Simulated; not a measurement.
Computed with DFT PBE, scalar-relativistic, plane waves, PAW. Settings: cutoff 420 eV, Γ-centred meshes spaced at most about 0.3 Å⁻¹, and about 0.25 Å⁻¹ or finer for metals (2π included), Gaussian smearing. No spin polarisation.

All energies are static (0 K, no zero-point motion).

Two forms of Tl3O were relaxed alike.

A.

```xyz
4
Lattice="3.0791 -1.7839 0.0000 3.0791 1.7839 0.0000 -1.6496 0.0000 9.8285" Properties=species:S:1:pos:R:3 pbc="T T T"
Tl    1.2232    0.0000    6.4440
Tl    3.2854    0.0000    3.3846
Tl    3.0791    0.0000    0.0000
O    -0.8248    0.0000    4.9143
```

B.

```xyz
4
Lattice="6.2719 0.0000 0.0000 -3.1360 5.4317 0.0000 0.0000 0.0000 3.5565" Properties=species:S:1:pos:R:3 pbc="T T T"
Tl    2.0101    3.4816    0.0000
Tl    2.2517    0.0000    0.0000
Tl   -1.1259    1.9501    0.0000
O     0.0000    0.0000    0.0000
```

Task: Which is lower in energy, and by how much?

Result: A is lower, by 111 meV/atom. A has space group C2/m (No. 12), 27.0 Å³/atom and no gap on its mesh; B has space group P-62m (No. 189), 30.3 Å³/atom and no gap. Counting Tl atoms around O (those within 1.25 times the shortest such distance or 1.15 times the sum of covalent radii; the shortest distance is added where it is long for a bond), A has O 6 from 2.6 Å and B has O 3. The denser one is the lower, and pressure would at first widen the difference. In A, around Tl on a site of symmetry m lie 3 O at 2.56–2.57 Å and 7 Tl at 3.39–3.57 Å; around Tl on a site of symmetry 2/m lie 8 Tl at 3.39–3.57 Å; O is surrounded by 6 Tl at 2.56–2.57 Å. In B, Tl has 1 O at 2.25 Å; O is surrounded by 3 Tl at 2.25 Å. Origin: A, invented, then shaken at random and relaxed again; B, invented.

These runs have no spin–orbit coupling, which can matter for Tl. In C2/m, P-62m an odd number of electrons in the primitive cell allows no gap without spin; a larger cell or a magnetic state could open one. Cells relaxed within their symmetry can be saddle points.
